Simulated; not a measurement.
**How long does this run take?**

```yaml
crystal:
  lattice:
    - [8.316, 0.0, 0.0]
    - [0.0, 8.316, 0.0]
    - [0.0, 0.0, 11.76]
  atoms:
    - { symbol: Zn, position: [0.0, 0.2272981888, 0.1123568147] }
    - { symbol: Zn, position: [0.2727018112, 0.5, 0.6123568147] }
    - { symbol: Zn, position: [0.0, 0.7727018112, 0.1123568147] }
    - { symbol: Zn, position: [0.7272981888, 0.5, 0.6123568147] }
    - { symbol: Zn, position: [0.5, 0.2727018112, 0.3876431853] }
    - { symbol: Zn, position: [0.7727018112, 0.0, 0.8876431853] }
    - { symbol: Zn, position: [0.5, 0.7272981888, 0.3876431853] }
    - { symbol: Zn, position: [0.2272981888, 0.0, 0.8876431853] }
    - { symbol: Zn, position: [0.0, 0.2755371642, 0.3856270392] }
    - { symbol: Zn, position: [0.2244628358, 0.5, 0.8856270392] }
    - { symbol: Zn, position: [0.0, 0.7244628358, 0.3856270392] }
    - { symbol: Zn, position: [0.7755371642, 0.5, 0.8856270392] }
    - { symbol: Zn, position: [0.5, 0.2244628358, 0.1143729608] }
    - { symbol: Zn, position: [0.7244628358, 0.0, 0.6143729608] }
    - { symbol: Zn, position: [0.5, 0.7755371642, 0.1143729608] }
    - { symbol: Zn, position: [0.2755371642, 0.0, 0.6143729608] }
    - { symbol: Zn, position: [0.0, 0.2463905673, 0.644596606] }
    - { symbol: Zn, position: [0.2536094327, 0.5, 0.144596606] }
    - { symbol: Zn, position: [0.0, 0.7536094327, 0.644596606] }
    - { symbol: Zn, position: [0.7463905673, 0.5, 0.144596606] }
    - { symbol: Zn, position: [0.5, 0.2536094327, 0.855403394] }
    - { symbol: Zn, position: [0.7536094327, 0.0, 0.355403394] }
    - { symbol: Zn, position: [0.5, 0.7463905673, 0.855403394] }
    - { symbol: Zn, position: [0.2463905673, 0.0, 0.355403394] }
    - { symbol: As, position: [0.0, 0.0, 0.2459193431] }
    - { symbol: As, position: [0.5, 0.5, 0.7459193431] }
    - { symbol: As, position: [0.5, 0.5, 0.2540806569] }
    - { symbol: As, position: [0.0, 0.0, 0.7540806569] }
    - { symbol: As, position: [0.0, 0.5, 0.2472841123] }
    - { symbol: As, position: [0.0, 0.5, 0.7472841123] }
    - { symbol: As, position: [0.5, 0.0, 0.2527158877] }
    - { symbol: As, position: [0.5, 0.0, 0.7527158877] }
    - { symbol: As, position: [0.2512267149, 0.2512267149, 0.0] }
    - { symbol: As, position: [0.2487732851, 0.7512267149, 0.5] }
    - { symbol: As, position: [0.7487732851, 0.7487732851, 0.0] }
    - { symbol: As, position: [0.7512267149, 0.2487732851, 0.5] }
    - { symbol: As, position: [0.2487732851, 0.2487732851, 0.5] }
    - { symbol: As, position: [0.2512267149, 0.7487732851, 0.0] }
    - { symbol: As, position: [0.7512267149, 0.7512267149, 0.5] }
    - { symbol: As, position: [0.7487732851, 0.2512267149, 0.0] }
kpoints:
  mp_grid: { grid: [4, 4, 3] }
scf:
  occupations: { method: fermi_dirac, width: 0.05 }
hamiltonian:
  xc: pbe
  pseudopotentials: { kind: paw, frozen_core: stored }
output:
  forces: true
  stress: true
  populations: true
  efg:
    quadrupole_moments_barn: { Zn: 0.122, As: 0.311 }
    contact_densities: true
  write_density: true
  write_potential: true
  elf: true
  volumetric_format: npy
```

```sh
dft run input.yaml --threads 4 --pin off --max-ram 8192MiB --backend cpu --events-out ev --progress --plain --runs-dir out
```

It runs on 4 threads of Intel Xeon Platinum 8488C (Sapphire Rapids) (x86_64; 16 cores open to the job, memory cap 8.0 GiB, no GPU), a shared host with a load of 0.4 a core.

(1) How much time and memory should be set aside?

Results:

(1) About 81 s of wall time (5.2 min of CPU time) and 6 GiB. The run holds 528 valence electrons in 317 bands, about 15815 plane waves a k-point and 12 irreducible k-points, and took 9 SCF iterations. Times on a shared host vary by tens of per cent.
